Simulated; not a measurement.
Lattice dynamics at Γ of Hf3TiO8 (cubic fluorite sites, Cmmm)

Perturbation theory with PBEsol on the PBEsol cell, ground state and force constants on a 4×4×6 mesh. (Calculated; spin-unpolarised; the phase may be known or hypothetical.)

The symmetry is Cmmm (No. 65, orthorhombic); conventional cell a = 7.029 Å, b = 9.966 Å, c = 3.532 Å, 10.31 Å³ an atom. Ti is surrounded by 8 O at 2.10–2.13 Å; O is surrounded by 4 Hf at 2.15–2.17 Å; O is surrounded by 2 Ti at 2.13 Å and 2 Hf at 2.19 Å; Hf is surrounded by 8 O at 2.15–2.19 Å; O is surrounded by 1 Ti at 2.10 Å and 3 Hf at 2.17–2.18 Å; Hf is surrounded by 8 O at 2.17–2.18 Å.

```
CELL_PARAMETERS angstrom
3.51438 -4.98324 0.00000
3.51438 4.98324 0.00000
0.00000 0.00000 3.53248
ATOMIC_POSITIONS crystal
Ti 0.00000 0.00000 0.00000
O 0.37424 0.62576 0.50000
O 0.11969 0.88031 0.50000
Hf 0.50000 0.00000 0.50000
O 0.88006 0.63370 0.00000
O 0.63370 0.88006 0.00000
Hf 0.00000 0.50000 0.50000
O 0.36630 0.11994 0.00000
O 0.11994 0.36630 0.00000
Hf 0.50000 0.50000 0.00000
O 0.88031 0.11969 0.50000
O 0.62576 0.37424 0.50000
```

Optical modes without the longitudinal term (negative means imaginary):

| ω (cm⁻¹) | degeneracy | IR intensity, summed over the level ((D/Å)²/amu) |
| --- | --- | --- |
| -270 | 1 | 0.00 |
| -218 | 1 | 54.08 |
| -81 | 1 | 40.88 |
| -33 | 1 | 27.79 |
| 79 | 1 | 0.00 |
| 93 | 1 | 0.00 |
| 104 | 1 | 0.00 |
| 182 | 1 | 47.42 |
| 196 | 1 | 58.21 |
| 208 | 1 | 43.68 |
| 208 | 1 | 69.79 |
| 231 | 1 | 26.89 |
| 268 | 1 | 0.00 |
| 288 | 1 | 0.00 |
| 305 | 1 | 0.01 |
| 381 | 1 | 7.92 |
| 386 | 1 | 9.44 |
| 421 | 1 | 2.29 |
| 421 | 1 | 0.00 |
| 486 | 1 | 0.14 |
| 494 | 1 | 0.00 |
| 508 | 1 | 0.00 |
| 513 | 1 | 0.00 |
| 525 | 1 | 0.30 |
| 536 | 1 | 0.00 |
| 564 | 1 | 0.50 |
| 565 | 1 | 0.00 |
| 566 | 1 | 0.48 |
| 567 | 1 | 0.00 |
| 582 | 1 | 0.00 |
| 588 | 1 | 0.00 |
| 600 | 1 | 0.00 |
| 694 | 1 | 0.00 |

4 optical levels at Γ are imaginary (270i, 218i, 81i, 33i cm⁻¹, printed negative), so this structure is unstable at this level. Of the real levels 13 are infrared active, the strongest at 208 cm⁻¹.

The electronic dielectric tensor ε∞ is 6.39, 6.42 and 6.60 along x, y and z. Born charges, averaged over directions: Ti +6.28, O -2.93 to -2.88, Hf +5.59 to +5.70 e. The program notes that the ground state's band table doesn't vouch for all the bands that the response reads.

For comparison, on the r2SCAN cell the mean ε∞ is 5.86 with r2SCAN (ground state on 4×4×6; least gap 2.06 eV).

Spin-orbit coupling is left out, which matters wherever the heavy atoms make up the band edges.

Run times: 7 timed runs behind this took 12 s to 1.9 min of wall time each (median 15 s), on one NVIDIA H100 GPU, with 2 threads of AMD EPYC 7R13 (Zen 3). Of these: r2SCAN single point (12 atoms), 12 s; PBE band structure (12 atoms), 13 s; PBE relaxation (12 atoms), 14 s; r2SCAN relaxation (12 atoms), 15 s; PBEsol relaxation (12 atoms), 21 s; PBEsol phonon run, 1.8 min. This isn't a like-for-like benchmark. The hosts were shared, so the times are rough. The program was a development build.
